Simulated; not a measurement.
Input and steps of a relaxation of cell and atoms on wurtzite CdO (r2SCAN). The starting cell comes from a relaxation with PBE.

```yaml
crystal:
  lattice:
    - [3.6696364728, 0.0, 0.0]
    - [-1.8348182364, 3.1779984081, 0.0]
    - [0.0, 0.0, 5.7972507465]
  atoms:
    - { symbol: Cd, position: [0.3333333333, 0.6666666667, -0.0055230318] }
    - { symbol: Cd, position: [0.6666666667, 0.3333333333, 0.4944769682] }
    - { symbol: O, position: [0.3333333333, 0.6666666667, 0.3805230318] }
    - { symbol: O, position: [0.6666666667, 0.3333333333, 0.8805230318] }
kpoints:
  mp_grid: { grid: [12, 12, 4] }
hamiltonian:
  xc: r2scan
scf:
  occupations: { method: fermi_dirac, width: 0.02 }
relax:
  f_tol: 0.005
  cell: {}
```

The trajectory has 6 recorded frames, each with positions in Å and forces in eV/Å. The last, and any step after a large change of cell, is solved on a basis re-selected at its cell; pressure is positive in compression.

Step 1: energy 0.0 meV/atom from step 1, largest force component 0.001 eV/Å, pressure -3.65 GPa
```xyz
4
Lattice="3.6696 0.0000 0.0000 -1.8348 3.1780 0.0000 0.0000 0.0000 5.7973" Properties=species:S:1:pos:R:3:forces:R:3 pbc="T T T"
Cd    0.0000    2.1187   -0.0320    0.0000    0.0000   -0.0010
Cd    1.8348    1.0593    2.8666    0.0000    0.0000   -0.0010
O     0.0000    2.1187    2.2060    0.0000    0.0000    0.0010
O     1.8348    1.0593    5.1046    0.0000    0.0000    0.0010
```

Step 2: energy -7.7 meV/atom from step 1, largest force component 0.032 eV/Å, pressure +0.21 GPa
```xyz
4
Lattice="3.6298 0.0000 0.0000 -1.8149 3.1435 0.0000 0.0000 0.0000 5.6985" Properties=species:S:1:pos:R:3:forces:R:3 pbc="T T T"
Cd    0.0000    2.0956   -0.0354    0.0000    0.0000   -0.0317
Cd    1.8149    1.0478    2.8138    0.0000    0.0000   -0.0317
O     0.0000    2.0956    2.1723    0.0000    0.0000    0.0317
O     1.8149    1.0478    5.0215    0.0000    0.0000    0.0317
```

**Question.** How does the relaxation go on, and where does it end?

**Answer.**
Step 3: energy -7.8 meV/atom from step 1, largest force component 0.026 eV/Å, pressure +0.01 GPa
```xyz
4
Lattice="3.6347 0.0000 0.0000 -1.8174 3.1477 0.0000 0.0000 0.0000 5.6920" Properties=species:S:1:pos:R:3:forces:R:3 pbc="T T T"
Cd    0.0000    2.0985   -0.0380    0.0000    0.0000   -0.0265
Cd    1.8174    1.0492    2.8080    0.0000    0.0000   -0.0265
O     0.0000    2.0985    2.1725    0.0000    0.0000    0.0265
O     1.8174    1.0492    5.0185    0.0000    0.0000    0.0265
```

Step 4: energy -8.0 meV/atom from step 1, largest force component 0.003 eV/Å, pressure +0.01 GPa
```xyz
4
Lattice="3.6434 0.0000 0.0000 -1.8217 3.1553 0.0000 0.0000 0.0000 5.6591" Properties=species:S:1:pos:R:3:forces:R:3 pbc="T T T"
Cd    0.0000    2.1035   -0.0477    0.0000    0.0000   -0.0033
Cd    1.8217    1.0518    2.7819    0.0000    0.0000   -0.0033
O     0.0000    2.1035    2.1698    0.0000    0.0000    0.0033
O     1.8217    1.0518    4.9994    0.0000    0.0000    0.0033
```

Step 5: energy -8.0 meV/atom from step 1, largest force component 0.001 eV/Å, pressure 0.00 GPa
```xyz
4
Lattice="3.6501 0.0000 0.0000 -1.8250 3.1611 0.0000 0.0000 0.0000 5.6350" Properties=species:S:1:pos:R:3:forces:R:3 pbc="T T T"
Cd    0.0000    2.1074   -0.0534    0.0000    0.0000   -0.0011
Cd    1.8250    1.0537    2.7641    0.0000    0.0000   -0.0011
O     0.0000    2.1074    2.1665    0.0000    0.0000    0.0011
O     1.8250    1.0537    4.9840    0.0000    0.0000    0.0011
```

Step 6: energy -7.7 meV/atom from step 1, largest force component 0.001 eV/Å, pressure -0.01 GPa
```xyz
4
Lattice="3.6501 0.0000 0.0000 -1.8250 3.1611 0.0000 0.0000 0.0000 5.6350" Properties=species:S:1:pos:R:3:forces:R:3 pbc="T T T"
Cd    0.0000    2.1074   -0.0534    0.0000    0.0000   -0.0010
Cd    1.8250    1.0537    2.7641    0.0000    0.0000   -0.0010
O     0.0000    2.1074    2.1665    0.0000    0.0000    0.0011
O     1.8250    1.0537    4.9840    0.0000    0.0000    0.0011
```

In 5 steps the volume changed by -3.8 %; between the first SCF and the last, each on a basis chosen for its cell, the energy fell by 7.7 meV an atom. At the end: it is hexagonal, P6_3mc (No. 186); a = 3.650 Å, c = 5.635 Å in the conventional setting, 16.25 Å³ an atom. Cd has 4 O at 2.19–2.22 Å; O has 4 Cd at 2.19–2.22 Å.

Command: `dft run input.yaml --threads 4 --pin off --max-ram 7372MiB --backend cpu --events-out ev --progress --plain --runs-dir out`. Wall time 18 s on 4 threads of Intel(R) Xeon(R) Platinum 8488C (Sapphire Rapids), with other jobs on the host; peak host memory 0.57 GiB.

Values at 0 K without nuclear motion; spin polarisation is off, and the phase may be a hypothetical one.
